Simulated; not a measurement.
**CuS: LAPW beside PAW**

Does the method matter for CuS? The same cell, functional and mesh are run with LAPW, all electrons, PAW on the default files and all-electron PAW on datasets made for the crystal.

Method: DFT PBE, scalar-relativistic.

1 further run of the same task is left out (set aside as unsound or not needed).

### Step 1. The structure to begin with

The structure is hexagonal, space group P6_3mc (No. 186). The conventional cell has a = 3.618 Å, b = 3.618 Å, c = 6.247 Å, α = 90.00°, β = 90.00°, γ = 120.00°. Cu (site symmetry 3m) is surrounded by 4 S at 2.25 to 2.26 Å. S (site symmetry 3m) has 4 Cu at 2.25 to 2.26 Å as nearest neighbours.

Structure file:

```
CELL_PARAMETERS angstrom
3.61781 0.00000 0.00000
-1.80891 3.13312 0.00000
0.00000 0.00000 6.24670
ATOMIC_POSITIONS crystal
Cu 0.33333 0.66667 0.00772
Cu 0.66667 0.33333 0.50772
S 0.33333 0.66667 0.36828
S 0.66667 0.33333 0.86828
```

The cell was relaxed by PAW from a hypothetical start (wurtzite type); it needn't be the stable phase of this composition.

Atoms are numbered in the order of the input: Cu1, Cu2, S3, S4.

### Step 2. LAPW, all electrons

File input.yaml:

```yaml
crystal:
  lattice:
    - [3.6178118851, 0.0, 0.0]
    - [-1.8089059426, 3.1331169986, 0.0]
    - [0.0, 0.0, 6.2466994801]
  atoms:
    - { symbol: Cu, position: [0.3333333333, 0.6666666667, 0.0077162177] }
    - { symbol: Cu, position: [0.6666666667, 0.3333333333, 0.5077162177] }
    - { symbol: S, position: [0.3333333333, 0.6666666667, 0.3682837823] }
    - { symbol: S, position: [0.6666666667, 0.3333333333, 0.8682837823] }
kpoints:
  mp_grid: { grid: [10, 10, 6] }
  band_path:
    path:
      - [0.0, 0.0, 0.0]
      - [0.5, 0.0, 0.0]
      - [0.3333333333, 0.3333333333, 0.0]
      - [0.0, 0.0, 0.0]
      - [0.0, 0.0, 0.5]
      - [0.5, 0.0, 0.5]
      - [0.3333333333, 0.3333333333, 0.5]
      - [0.0, 0.0, 0.5]
      - [0.5, 0.0, 0.5]
    npoints: 8
scf:
  occupations: { method: fermi_dirac, width: 0.03 }
hamiltonian:
  xc: pbe
  pseudopotentials: { kind: all_electron, lapw: { basis_error: 0.001 } }
output:
  forces: true
  stress: true
  eigenvalues: true
  fatbands: true
  populations: true
  dos: { projected: true, de: 0.2, e_range: [-14, 8] }
```

### Step 3. PAW on the default files

Edit input.yaml of step 2 so:

```diff
@@ -28,3 +28,3 @@
   xc: pbe
-  pseudopotentials: { kind: all_electron, lapw: { basis_error: 0.001 } }
+  pseudopotentials: { kind: paw }
 output:
@@ -33,4 +33,5 @@
   eigenvalues: true
-  fatbands: true
+  efg: { contact_densities: true }
   populations: true
+  bader: true
   dos: { projected: true, de: 0.2, e_range: [-14, 8] }
```

### Step 4. All-electron PAW on datasets made for the crystal

Edit input.yaml of step 3 so:

```diff
@@ -28,3 +28,3 @@
   xc: pbe
-  pseudopotentials: { kind: paw }
+  pseudopotentials: { kind: all_electron, datasets: crystal }
 output:
@@ -34,4 +34 @@
   efg: { contact_densities: true }
-  populations: true
-  bader: true
-  dos: { projected: true, de: 0.2, e_range: [-14, 8] }
```

(Steps that only read results are left out.)

Before running it: what results should come out? Wanted: pressure; gap; Bader charges.

The runs gave:

| quantity | value |
| --- | --- |
| pressure | LAPW 0.02, PAW 0.01, crystal datasets 0.02 GPa |
| gap (LAPW) | none |
| Bader charges (PAW) | Cu1 +0.60, S3 -0.60 e |

The pressure is within half a GPa of zero, so the volume is close to equilibrium at this level. Bands cross the Fermi level: the crystal is a metal at this level. Within 0.3 eV of the Fermi level the largest projected share is S 3p (59 %). The projection holds only the free atom's occupied shells (Cu 4s, Cu 3d, S 3s, S 3p in this range). The field gradient at S3, the largest by crystal datasets, is -2.96 by PAW and -2.97 by crystal datasets (10²¹ V/m²), within 5 %. PAW lies -0.02 GPa from LAPW in pressure. LAPW took about 2.6 times as long as PAW (2.4 min against 54 s, on a shared host and with the outputs that each input asks for).
